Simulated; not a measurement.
Put PbS in P6_3/mmc (No. 194): Pb on 2c; S on 2d. Recipe of this trial structure of PbS: 5-connected net, two elements alternating.

Method: DFT PBE, scalar-relativistic, plane waves, PAW. Cutoff 420 eV, Γ-centred mesh, Gaussian smearing, no spin polarisation.

The zero of energy is the elements' standard structures at the same level; no fitted shifts are applied.

Task: Give the relaxed lattice parameters and positions.

Result:

Space group P6_3/mmc (No. 194). a = 5.031 Å, b = 5.031 Å, c = 6.021 Å, α = 90.00°, β = 90.00°, γ = 120.00°
```tsv
atom	site	symmetry	x	y	z
Pb	2c	-6m2	0.3333	0.6667	0.2500
S	2d	-6m2	0.6667	0.3333	0.2500
```

Pb has 5 S at 2.90–3.01 Å; S is surrounded by 5 Pb at 2.90–3.01 Å. Another local minimum with the same sites may exist.

Task: Where does its energy lie, and is it a metal?

Result: The formation energy is −0.475 eV/atom and the gap on the 6×6×6 mesh of the 4-atom cell is 1.45 eV.

The last run used Gaussian smearing of 0.02 eV. These runs have no spin–orbit coupling, which can matter for Pb. Kohn–Sham gaps at this level usually fall short of measured ones. The missing spin–orbit coupling can work the other way here. The reference form of S is held partly by dispersion forces, which this level lacks. A structure relaxed within its symmetry needn't be a true minimum. Another cell of PbS relaxed alike, in P6_3/mmc, lies 14 meV/atom lower, so this cell isn't the stable form at this level.

Wall time of the runs with 4 atoms in the input, where recorded: PBE single point, 2.9 s; PBE cell relaxation (3 runs), 17 to 35 s each. They ran on one thread of Arm Neoverse V2. Launch command: `dft run input.yaml --threads 1 --pin off --max-ram 2560MiB --backend cpu --events-out ev --progress --plain --runs-dir out`. Each time covers all that its run computed. The hosts were shared, and the program was a development build.
